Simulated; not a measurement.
PbO in the h-MgO-type structure, relaxed with r2SCAN, was run under altered settings. All numbers are computed, without spin polarisation but where a row says otherwise.

```
CELL_PARAMETERS angstrom
4.26033 0.00000 0.00000
-2.13016 3.68955 0.00000
0.00000 0.00000 5.27676
ATOMIC_POSITIONS crystal
Pb 0.33333 0.66667 0.25000
Pb 0.66667 0.33333 0.75000
O 0.66667 0.33333 0.25000
O 0.33333 0.66667 0.75000
```

The base run's other keys:
```yaml
kpoints:
  mp_grid: { grid: [6, 6, 2] }
hamiltonian:
  xc: hse06
scf:
  occupations: { method: fixed }
  n_extra_bands: 5
```

It takes 14 iterations with 1607 plane waves at 420 eV and 14 k points, and leaves a mean stress of +0.83 GPa. The gap over this mesh is 1.928 eV.

Outcomes, with energy and stress as changes against the base:

| setting | outcome | ΔF (meV/atom) | Δ mean stress (GPa) | gap on the mesh (eV) | iterations |
| --- | --- | --- | --- | --- | --- |
| PBE hybrid, exx coeff 1.5, unscreened | refused | – | – | – | – |
| scf.mixing.beta: -0.3 | refused | – | – | – | – |
| scf.mixing.ndim: 2 | converged | 0.0 | 0.0 | 1.928 | 18 |

A dash marks a value that wasn't obtained or can't be compared. Stress is positive in compression. The base's mesh is coarse for a hybrid, so its own values aren't converged.

- PBE hybrid, exx coeff 1.5, unscreened. The program doesn't start. Error: invalid value for `hamiltonian.xc.exx.coeff`: must be finite and in (0, 1]; got 1.5
- scf.mixing.beta: -0.3. The input is refused before any iteration. Error: invalid value for `scf.mixing.beta`: must be finite and in (0, 1]; got -0.3

Within 1 meV an atom, 0.1 GPa and 0.005 eV of the base stay: scf.mixing.ndim: 2.

Spin-orbit coupling is left out; in compounds of Pb, Bi, Tl or Hg it can lower a gap by up to about 1 eV, split its edges or invert the bands.

The program warns that its thresholds are loose for a hybrid's stress.

The meshes of the hybrids are coarse, so their gaps aren't converged to the digits shown.
